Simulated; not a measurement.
**Gd2SeO2 in the Ce2O2S-type structure**

Computed with an electronic-structure code (plane waves, PAW, 500 eV cutoff): r²SCAN, scalar-relativistic, collinear spin, Γ-centred 8×8×4 mesh, 0.05 eV Gaussian smearing; PAW files: the program's generated set soft_2.

```xyz
5
Lattice="3.8915 0.0000 0.0000 -1.9458 3.3702 0.0000 0.0000 0.0000 6.8771" Properties=species:S:1:pos:R:3 pbc="T T T"
Gd    0.0000    2.2468    1.9933
Gd    1.9458    1.1234    4.8838
O     0.0000    2.2468    4.2981
O     1.9458    1.1234    2.5790
Se    0.0000    0.0000    0.0000
```

The start was a prototype's sites filled with these elements; the Crystallography Open Database holds the compound in this structure.

Magnetic state: ferromagnetic, site spin moments Gd 6.86 μB.

Path: Γ–M–K–Γ–A–L–H–A | L–M | H–K, with Γ = (0.000, 0.000, 0.000), M = (0.500, 0.000, 0.000), K = (0.333, 0.333, 0.000), A = (0.000, 0.000, 0.500), L = (0.500, 0.000, 0.500), H = (0.333, 0.333, 0.500) in reciprocal vectors of the calculation's cell.

**Question.** Is it a metal or an insulator, and if it has a gap, where are the band edges on this path?

**Answer.** An insulator with a gap of 2.22 eV on the path, the valence band topping at A and the conduction band bottoming at Γ; the smallest direct gap is 2.34 eV.

Bands as a text map, energy in eV from the Fermi level (dashes), each leg drawn with the same width, + spin up, o spin down, # both:
```
  4.86 |  o#oooooo o  + ooo#     ##   ##+++##o####+#o#+#  ###oooooo+### +++
  4.57 |  +o#+oooo####o## o o   +  ooo ++ +###oooooo#+#ooo##### oooo   ++oo
  4.29 |##++o#+ ++  +++++##++###oo ooo##o#o          o##oo   +##+       #++
  4.00 |  ##++++++++   ++++#+  ++oooo  ++ +++++++    + + o++##+++++   ##   
  3.71 |##o ++++++++    +   #####++  ##oooooooo#++++#o#o# oo  +++++++#     
  3.43 |  o#++      ++++ +#o     #####ooo#####+ oooo #++#####+++   oo   +++
  3.14 |oo++ooo          o +ooooo +++++++     oo    o    +   #ooo      +   
  2.86 |+++    oooo     o   ++++++   +++++      oooo  + +  ++    ooooo+    
  2.57 |           ooo o              ++++++++++++++++++  ++       +++oooo 
  2.29 |ooo##oooooooooooo##oooooooo###ooooooo##ooooo#ooo##oo##ooooooooooooo
  2.00 |oo#oo##oooooooooooo#ooooo##oooooooooooo###o#oooooooooo###oooooooooo
  1.71 |++   o ++++     #o  +++++ oooooooooooooooo#oooooooooooooo#+###o    
  1.43 |  ooo ooooo##oo#  oo     ooo                           oooo   +#ooo
  1.14 |oo           ++     ooooo                                       +++
  0.86 |                                                                   
  0.57 |                                                                   
  0.29 |                                                                   
  0.00 |-------------------------------------------------------------------
 -0.29 |                                                                   
 -0.57 |                                                                   
 -0.86 |                                                                   
 -1.14 |+                    +++++++++                  ++                 
 -1.43 |o#+                 #oooooooo##                +#o                 
 -1.71 | oo#               #o         ##              +#                   
 -2.00 |++# ##            #+++++       +##           +oo                   
 -2.29 |oo##+ ###+       #+#oooo+      o+ ####+     +o#   #########        
 -2.57 |    o#+++##      +o     o++   ++##++++####+###++  +++   +++++      
 -2.86 |   #  oooo##    #o#      oo+ + ooo#ooooooooo+ooo+ ooo###ooooo##    
        Γ      M      K      Γ      A      L      H      AL       MH      K
```

Formal charges Gd³⁺, O²⁻, Se²⁻ leave Gd³⁺ with an open 4f⁷ shell. A part-filled shell gives a gap only if something splits it: here on each such atom exchange fills one spin channel and leaves the other empty, so the half-filled shell acts almost as a closed one, and the gap is 2.22 eV.

Within 0.6 eV of the edges the projected states are 79 % Se 4p at the top of the valence band and 60 % Gd 4f at the bottom of the conduction band. Without a U the empty f levels lie too low, so this edge is partly the functional's doing; with a U it could pass to the Gd d band and the gap widen.

Semilocal functionals without a U place occupied f levels too high and empty ones too low, so gaps that touch them come out too small. No spin–orbit coupling, a notable omission for heavy elements. The run wasn't fully tested for a lower electronic state. Site moments are of spin, integrated over atomic spheres.

The run behind this (5 atoms in its input, 2 SCF iterations) took 59 s of wall time on 4 threads of Arm Neoverse V1, with a peak memory of 1.2 GiB. Command: `dft run input.yaml --threads 4 --pin off --max-ram 8192MiB --backend cpu --events-out ev --progress --plain --runs-dir out`. The host was shared, so the time is rough. The program was a development build.
